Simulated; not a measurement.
## Structures of Os3C: which is lowest?

Plane-wave DFT with scalar-relativistic PAW potentials, cutoff 420 eV, Γ-centred meshes chosen by cell and gap, Gaussian smearing with energies taken to zero width. Every cell was relaxed (cell and atoms) in a run of its own, within the symmetry of its start. Functional: PBE.

Relaxed structures (starts from databases or built by putting these elements on another compound's sites):
A. Pm-3m, 4 atoms in the computed cell, a = 3.760 Å; sites (symmetry × multiplicity) Os 4/mm.m × 3, C m-3m × 1; start: built
B. Fm-3m, 4 atoms in the computed cell, a = 5.939 Å; sites (symmetry × multiplicity) Os -43m × 8 + m-3m × 4, C m-3m × 4; start: built

**Question.** Rank them by energy. Could pressure change the order?

**Answer.**
```tsv
structure	group	E − E(lowest) (meV/atom)	V (Å³/atom)	gap on mesh (eV)
B	Fm-3m	0.0	13.09	0.00
A	Pm-3m	322	13.29	0.00
```

B is lowest, 322 meV/atom under A. The lowest is also the densest of these, so pressure wouldn't bring one of the others in at first order. Other structures may lie lower than all of these, and vibrations aren't counted.

Spin-orbit coupling is left out, which matters for the bands of heavy elements.

Run times: two timed runs behind this (PBE cell relaxation; inputs of 4 atoms) took 16 s of wall time each, on one thread of Arm Neoverse V2 or Intel Xeon 6975P-C (Granite Rapids). The hosts were shared, so the times are rough. The program was a development build.
